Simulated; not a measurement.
## Trial structures of BaNaF: starts and ends

Method: DFT PBE, scalar-relativistic, plane waves, PAW. All cells share a 420 eV cutoff and Γ-centred k meshes spaced at most about 0.3 Å⁻¹ (about 0.25 or finer for metals, 2π included). No spin polarisation in the final relaxations.

Each guess was relaxed in cell and atoms at zero pressure, within the symmetry of its start. These are static total energies at zero pressure. Coordination counts F atoms around Ba and Na (those within 1.25 times the shortest such distance or 1.15 times the sum of covalent radii, 1.27 where that leaves under three; a plus sign parts nearer from farther groups; the shortest distance is added where it exceeds 1.18 times the sum of covalent radii).

```csv
guess,made from,start group,V start (Å³/atom),end group,V end (Å³/atom),coordination at the end,gap on mesh (eV),E over the lowest end (meV/atom)
1,SrHBr type,P4/nmm,20.8,P4/nmm,30.6,"Ba 1+4, Na 4 from 4.9 Å",0,111
2,random cell,P4/mmm,23.7,P4/mmm,54.2,"Ba 2, Na 8 from 4.8 Å",0,174
3,NdSbPd type,P6_3/mmc,23.0,P6_3/mmc,32.7,"Ba 6 from 4.2 Å, Na 3",0,394
4,TbHSe type,P-6m2,18.7,?,?,?,?,?
5,HoCuSi type,P-6m2,24.7,P-6m2,39.5,"Ba 3, Na 6 from 4.3 Å",0,0
6,TiOF type,P4/mmm,21.3,P4/mmm,44.1,"Ba 8 from 4.5 Å, Na 2",0,682
```

Guess 4 as it starts:

```cif
data_structure
_symmetry_space_group_name_H-M 'P-6m2'
_symmetry_Int_Tables_number 187
_cell_length_a 3.9900
_cell_length_b 3.9900
_cell_length_c 4.0619
_cell_angle_alpha 90.000
_cell_angle_beta 90.000
_cell_angle_gamma 120.000
_cell_volume 56.00
loop_
_atom_site_label
_atom_site_type_symbol
_atom_site_symmetry_multiplicity
_atom_site_Wyckoff_symbol
_atom_site_fract_x
_atom_site_fract_y
_atom_site_fract_z
_atom_site_occupancy
Na1 Na 1 a 0.00000 0.00000 0.00000 1
Ba1 Ba 1 f 0.66667 0.33333 0.50000 1
F1 F 1 c 0.33333 0.66667 0.00000 1
```

Q: Predict the end of this guess and its energy over the lowest end.

A: It ends in space group P-6m2 (No. 187), with a = 4.043 Å, c = 7.130 Å, 33.6 Å³/atom and no gap. It lies 0.40 eV/atom over the lowest end, within the noise of guess 3 and below guess 6. Counting F atoms around Ba and Na, this end has Ba 6 from 4.3 Å, Na 3 and the lowest (guess 5) has Ba 3, Na 6 from 4.3 Å.

```cif
data_structure
_symmetry_space_group_name_H-M 'P-6m2'
_symmetry_Int_Tables_number 187
_cell_length_a 4.0427
_cell_length_b 4.0427
_cell_length_c 7.1301
_cell_angle_alpha 90.000
_cell_angle_beta 90.000
_cell_angle_gamma 120.000
_cell_volume 100.92
loop_
_atom_site_label
_atom_site_type_symbol
_atom_site_symmetry_multiplicity
_atom_site_Wyckoff_symbol
_atom_site_fract_x
_atom_site_fract_y
_atom_site_fract_z
_atom_site_occupancy
Na1 Na 1 a 0.00000 0.00000 0.00000 1
Ba1 Ba 1 f 0.66667 0.33333 0.50000 1
F1 F 1 c 0.33333 0.66667 0.00000 1
```

The zero of energy is the elements' standard structures at the same level (F₂ as a molecule); no fitted shifts are applied.

Q: Is the lowest end bound against the elements?

A: Yes: its formation energy is −1.77 eV/atom. A negative formation energy is needed for stability but isn't enough: competing phases decide.

For metals, differences of a few meV/atom aren't resolved. Cells relaxed within their symmetry can be saddle points. A lower structure may well exist outside this small set. Some candidate types were left out of the draw beforehand, so a known form may be missing.

Time and hardware: 6 of the runs behind this (PBE cell relaxation; inputs of 3 to 6 atoms) took 64 s to 3.3 min of wall time each (median 2.6 min), on one thread of Intel Xeon Platinum 8259CL (Skylake/Cascade Lake). Launch command: `dft run input.yaml --threads 1 --pin off --max-ram 2560MiB --backend cpu --events-out ev --progress --plain --runs-dir out`. The hosts were shared, and the program was a development build.
